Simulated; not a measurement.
The calculation used DFT PBE, scalar-relativistic, plane waves, PAW. All cells share a 420 eV cutoff and Γ-centred k meshes spaced at most about 0.3 Å⁻¹ (about 0.25 or finer for metals, 2π included). No spin polarisation.

All energies are static (0 K, no zero-point motion).

Question: Which of these relaxed structures of Ga2Ge2O3 is the lowest in energy?
A.

```
Ga Ge O
1.0
    -4.31553    4.31553    4.31553
     4.31553   -4.31553    4.31553
     4.31553    4.31553   -4.31553
Ga Ge O
4 4 6
Cartesian
  -2.1449 2.1706 2.1449
  2.1449 -2.1449 2.1706
  2.1706 2.1449 -2.1449
  2.1449 2.1449 2.1449
  0.4712 0.4712 0.4712
  3.8443 0.4712 -0.4712
  -0.4712 3.8443 0.4712
  0.4712 -0.4712 3.8443
  0.0000 2.1578 1.3405
  4.3155 2.1578 -1.3405
  -1.3405 4.3155 2.1578
  1.3405 0.0000 2.1578
  2.1578 -1.3405 4.3155
  2.1578 1.3405 0.0000
```

B.

```
Ga Ge O
1.0
     3.12912   -3.52404    0.00000
     3.12912    3.52404    0.00000
     0.00000    0.00000    4.65272
Ga Ge O
2 2 3
Cartesian
  3.1291 1.5929 1.8131
  3.1291 -1.5929 1.8131
  1.8470 0.0000 4.5481
  4.4113 0.0000 4.5481
  1.5646 1.7620 3.0045
  1.5646 -1.7620 3.0045
  0.0000 0.0000 0.8069
```

C.

```
Ga Ge O
1.0
     3.01407    0.00000    0.00000
    -1.50703    2.61026    0.00000
     0.00000    0.00000   14.71299
Ga Ge O
2 2 3
Direct
  0.33333 0.66667 0.09628
  0.66667 0.33333 0.90372
  0.66667 0.33333 0.42347
  0.33333 0.66667 0.57653
  0.66667 0.33333 0.14752
  0.33333 0.66667 0.85248
  0.00000 0.00000 0.00000
```

Answer: C. The next of these, A, lies 164 meV/atom higher. Forms: C P-3m1; A I2_13; B Cmm2. Counting O atoms around Ga and Ge (those within 1.25 times the shortest such distance or 1.15 times the sum of covalent radii; a plus sign parts nearer from farther groups; the shortest distance is added where it exceeds 1.18 times the sum of covalent radii): C has Ga 3+3, Ge 1+6 from 4.1 Å; A has Ga 3 from 2.3 Å, Ge 3; B has Ga 2+1, Ge 1+2. B holds Ge–Ge pairs (shortest 2.56 Å) (bonds between like non-metal atoms; other contacts aren't counted). All come from invented guesses.

Weakly bound directions are ill-defined at this level, which has no dispersion term (P-3m1), and this can change margins and order among such cells. Cells relaxed within their symmetry can be saddle points. Some types were kept out of the candidates beforehand, so the set may lack a known form.
